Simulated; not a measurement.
Steps from a short run of molecular dynamics on a 2×2×2 supercell (24 atoms) of Cu₂Se (antifluorite), relaxed with r2SCAN; forces from r2SCAN, 2×2×2 mesh, Fermi-Dirac smearing of 0.020 eV, a Langevin thermostat at fixed volume, set at 100 K. Computed, non-magnetic; the trajectory is short and the cell small, so nothing here is a converged average. The structure comes from a prototype and may be hypothetical.

Cell vectors in Å:
```
0.0000 5.7750 5.7750
5.7750 0.0000 5.7750
5.7750 5.7750 0.0000
```

Question: At 2 fs the positions in Å are
```
Se   0.001   0.001  -0.003
Cu   1.439   1.446   1.445
Cu   4.334   4.336   4.334
Se   2.882   2.888   0.001
Cu   4.330   4.334   1.442
Cu   7.218   7.219   4.332
Se   2.890   0.002   2.888
Cu   4.333   1.445   4.335
Cu   7.218   4.329   7.218
Se   5.776   2.886   2.884
Cu   7.221   4.332   4.332
Cu  10.106   7.217   7.220
Se   0.000   2.888   2.884
Cu   1.445   4.330   4.327
Cu   4.329   7.217   7.220
Se   2.889   5.773   2.888
Cu   4.328   7.215   4.329
Cu   7.221  10.105   7.219
Se   2.889   2.889   5.777
Cu   4.330   4.327   7.222
Cu   7.217   7.219  10.110
Se   5.775   5.776   5.776
Cu   7.219   7.217   7.219
Cu  10.108  10.106  10.102
```
What are the forces, and how far does the free energy (smearing included) lie above that of step 0, with the atoms on their sites?

Answer: 0.0 meV an atom; forces in eV/Å:
```
Se   0.003  -0.027   0.010
Cu   0.009  -0.014   0.000
Cu   0.005  -0.016  -0.005
Se   0.043   0.000  -0.015
Cu   0.005  -0.006  -0.002
Cu   0.000   0.000   0.004
Se  -0.019   0.003  -0.002
Cu  -0.001   0.007  -0.004
Cu  -0.001   0.010   0.001
Se  -0.007   0.018   0.009
Cu  -0.009  -0.001  -0.009
Cu  -0.004  -0.005  -0.006
Se  -0.004  -0.008   0.035
Cu  -0.004  -0.004   0.008
Cu   0.001   0.007  -0.007
Se  -0.014   0.009  -0.008
Cu   0.004   0.011   0.009
Cu  -0.004   0.010   0.006
Se  -0.006  -0.007  -0.019
Cu  -0.001   0.012  -0.003
Cu   0.003   0.002  -0.013
Se   0.003   0.009  -0.002
Cu   0.007   0.000   0.002
Cu  -0.007  -0.008   0.012
```

Question: At 4 fs the positions in Å are
```
Se   0.001   0.002  -0.005
Cu   1.434   1.447   1.446
Cu   4.336   4.341   4.337
Se   2.877   2.888   0.001
Cu   4.329   4.337   1.441
Cu   7.218   7.219   4.332
Se   2.892   0.005   2.890
Cu   4.334   1.447   4.340
Cu   7.218   4.327   7.218
Se   5.777   2.885   2.880
Cu   7.223   4.334   4.334
Cu  10.106   7.215   7.223
Se  -0.001   2.888   2.881
Cu   1.445   4.328   4.323
Cu   4.327   7.215   7.222
Se   2.891   5.770   2.888
Cu   4.324   7.212   4.327
Cu   7.224  10.104   7.220
Se   2.890   2.891   5.778
Cu   4.328   4.322   7.225
Cu   7.215   7.219  10.113
Se   5.775   5.777   5.776
Cu   7.219   7.216   7.219
Cu  10.110  10.106  10.097
```
What are the forces, and how far does the free energy (smearing included) lie above that of step 0, with the atoms on their sites?

Answer: 0.1 meV an atom; forces in eV/Å:
```
Se   0.005  -0.053   0.017
Cu   0.019  -0.028   0.000
Cu   0.012  -0.030  -0.009
Se   0.084  -0.001  -0.029
Cu   0.009  -0.014  -0.005
Cu  -0.002   0.001   0.007
Se  -0.036   0.002  -0.011
Cu   0.001   0.015  -0.007
Cu  -0.002   0.019   0.001
Se  -0.013   0.036   0.021
Cu  -0.018  -0.003  -0.017
Cu  -0.008  -0.010  -0.013
Se  -0.007  -0.014   0.070
Cu  -0.007  -0.008   0.016
Cu   0.000   0.014  -0.015
Se  -0.028   0.019  -0.014
Cu   0.006   0.021   0.017
Cu  -0.006   0.019   0.012
Se  -0.012  -0.012  -0.034
Cu  -0.004   0.025  -0.007
Cu   0.005   0.005  -0.026
Se   0.002   0.015  -0.004
Cu   0.014  -0.001   0.003
Cu  -0.014  -0.016   0.025
```

Question: At 6 fs the positions in Å are
```
Se   0.001   0.002  -0.007
Cu   1.428   1.448   1.447
Cu   4.338   4.345   4.340
Se   2.871   2.888   0.002
Cu   4.328   4.340   1.439
Cu   7.218   7.220   4.333
Se   2.894   0.008   2.893
Cu   4.336   1.448   4.344
Cu   7.218   4.325   7.218
Se   5.778   2.883   2.876
Cu   7.225   4.337   4.335
Cu  10.106   7.214   7.224
Se  -0.002   2.887   2.877
Cu   1.446   4.327   4.319
Cu   4.325   7.214   7.224
Se   2.891   5.767   2.889
Cu   4.321   7.210   4.325
Cu   7.225  10.104   7.222
Se   2.892   2.893   5.778
Cu   4.328   4.318   7.228
Cu   7.213   7.220  10.117
Se   5.775   5.778   5.777
Cu   7.219   7.215   7.220
Cu  10.112  10.105  10.093
```
What are the forces, and how far does the free energy (smearing included) lie above that of step 0, with the atoms on their sites?

Answer: 0.2 meV an atom; forces in eV/Å:
```
Se   0.008  -0.079   0.022
Cu   0.030  -0.043  -0.001
Cu   0.019  -0.042  -0.013
Se   0.124  -0.006  -0.042
Cu   0.013  -0.022  -0.007
Cu  -0.004   0.002   0.011
Se  -0.052   0.000  -0.024
Cu   0.003   0.023  -0.009
Cu  -0.004   0.029   0.001
Se  -0.019   0.055   0.034
Cu  -0.028  -0.005  -0.025
Cu  -0.015  -0.015  -0.019
Se  -0.009  -0.021   0.107
Cu  -0.013  -0.013   0.025
Cu   0.000   0.020  -0.022
Se  -0.035   0.033  -0.021
Cu   0.008   0.029   0.024
Cu  -0.006   0.027   0.018
Se  -0.022  -0.017  -0.045
Cu  -0.009   0.040  -0.010
Cu   0.007   0.007  -0.037
Se   0.000   0.020  -0.007
Cu   0.023  -0.001   0.003
Cu  -0.020  -0.023   0.036
```

The r2SCAN dynamics run behind this (24 atoms in its input) was stopped at its time limit after 7.6 min of wall time on 4 threads of Intel Xeon at 2.5 GHz (Skylake/Cascade Lake), with a peak memory of 3.1 GiB. The command was `dft run input.yaml --threads 4 --pin off --max-ram 3686MiB --backend cpu --events-out ev --progress --plain --runs-dir out`. The host was shared, and the program was a development build.
